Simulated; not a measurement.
Formation energy of NaLuSe₂ in the NaFeO2-type structure

The computed numbers are results of PBEsol, scalar-relativistic (no spin polarisation) in a plane-wave PAW code at 420 eV, 10×10×10 k-mesh, Gaussian smearing of 0.05 eV; PAW files: the program's generated set soft_2.

The cell came from substitution into a structure type; whether the compound takes it is for experiment to say.

Symmetry: R-3m, No. 166, trigonal system. Conventional cell: a = 4.007 Å, b = 4.007 Å, c = 20.700 Å, α = 90.00°, β = 90.00°, γ = 120.00°. Na (site symmetry -3m) is surrounded by 6 Se at 2.98 Å. Lu (site symmetry -3m) is surrounded by 6 Se at 2.79 Å. Se (site symmetry 3m) is surrounded by 3 Lu at 2.79 Å and 3 Na at 2.98 Å. (Shells end 15 % past the nearest neighbour.)

The elements were computed in their standard states with the same datasets, cutoff and functional. Absolute energies hang on the potentials; compare differences alone.

Energy of the relaxed cell (4 atoms, smearing extrapolated to zero): -26942.393 eV. Elements, in eV/atom: Na -1475.868, Lu -14611.485, Se -5424.207.

Problem. What is the formation energy?

Solution. [-26942.393 − (1 × -1475.868 + 1 × -14611.485 + 2 × -5424.207)] / 4 = -1.66 eV/atom, or -160 kJ per mole of atoms.

The value is for 0 K, without zero-point energy. Uncorrected semilocal values for oxides, chalcogenides and halides often miss by tenths of an eV an atom. A negative value shows stability against the elements alone, not against other compounds or structures.

Formal charges Na⁺, Lu³⁺, Se²⁻ balance and leave closed shells on every ion, so a band insulator is expected, and the gap is 1.71 eV.

Semilocal functionals underestimate band gaps, commonly by a third or more. Spin–orbit coupling, which matters for such heavy elements, is left out.

Timing: the PBEsol single point behind this (4 atoms in its input) needed 36 s on 4 threads (processor not recorded). The program was a development build.
